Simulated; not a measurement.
Computed with DFT PBE, scalar-relativistic, plane waves, PAW. All cells share a 420 eV cutoff and Γ-centred k meshes spaced at most about 0.3 Å⁻¹ (2π included). No spin polarisation in the final relaxations.

All energies are static (0 K, no zero-point motion). All come from trial cells, and lower structures may exist.

**Question.** Which of these relaxed structures of BeH2 is the lowest in energy?
1.

```
CELL_PARAMETERS angstrom
4.31326 0.00000 0.00000
0.00000 7.61999 0.00000
-0.00069 0.00000 4.31481
ATOMIC_POSITIONS crystal
Be 0.97774 0.25001 0.01569
Be 0.97774 0.74999 0.01569
Be 0.30404 0.00000 0.73325
Be 0.65843 0.00000 0.20604
Be 0.26302 0.50000 0.33990
Be 0.79077 0.50000 0.69444
H 0.12806 0.15633 0.76988
H 0.83929 0.15338 0.26678
H 0.22596 0.34314 0.16465
H 0.72876 0.34723 0.87583
H 0.12806 0.84367 0.76988
H 0.83929 0.84662 0.26678
H 0.22596 0.65686 0.16465
H 0.72876 0.65277 0.87583
H 0.59182 0.00000 0.88545
H 0.38717 0.00000 0.40368
H 0.59294 0.50000 0.42320
H 0.11122 0.50000 0.62778
```

2.

```
CELL_PARAMETERS angstrom
0.00000 3.25450 3.25450
3.25450 0.00000 3.25450
3.25450 3.25450 0.00000
ATOMIC_POSITIONS crystal
Be 0.75000 0.75000 0.75000
Be 0.50000 0.50000 0.50000
H 0.62500 0.62500 0.12500
H 0.12500 0.62500 0.62500
H 0.62500 0.62500 0.62500
H 0.62500 0.12500 0.62500
```

3.

```
CELL_PARAMETERS angstrom
3.49468 -2.10407 0.00000
3.49468 2.10407 0.00000
-2.27568 0.00000 6.73353
ATOMIC_POSITIONS crystal
Be 0.15416 0.59477 0.87527
Be 0.59477 0.15416 0.37527
Be 0.54166 0.95803 0.00039
Be 0.95803 0.54166 0.50039
H 0.25825 0.86589 0.02339
H 0.86589 0.25825 0.52339
H 0.42945 0.21264 0.86716
H 0.61113 0.82432 0.41886
H 0.82432 0.61113 0.91886
H 0.21264 0.42945 0.36716
H 0.11030 0.69496 0.68986
H 0.69496 0.11030 0.18986
```

**Answer.** 3. It has space group Cc (No. 9); the next, 1, with space group Pm (No. 6), lies 22 meV/atom higher. Counting H atoms around Be (those within 1.25 times the shortest such distance or 1.15 times the sum of covalent radii), the lowest and the next both have Be 4.

With hydrogen, zero-point motion can shift such differences by 10 meV/atom or more. Cells relaxed within their symmetry can be saddle points. The Cc cell of BeH2 came from shaking the Fd-3m one. The part of the Crystallography Open Database at hand lists BeH2 in space group No. 72, which no cell shown has. Some types were kept out of the candidates beforehand, so the set may lack a known form.

Time and hardware: 3 of the runs behind this (PBE cell relaxation; inputs of 6 to 18 atoms) took 1.7 to 74 s of wall time each, on one thread of Arm Neoverse V1 or Arm Neoverse V2. Launch command: `dft run input.yaml --threads 1 --pin off --max-ram 2560MiB --backend cpu --events-out ev --progress --plain --runs-dir out`. The hosts were shared, so the times are rough. The program was a development build.
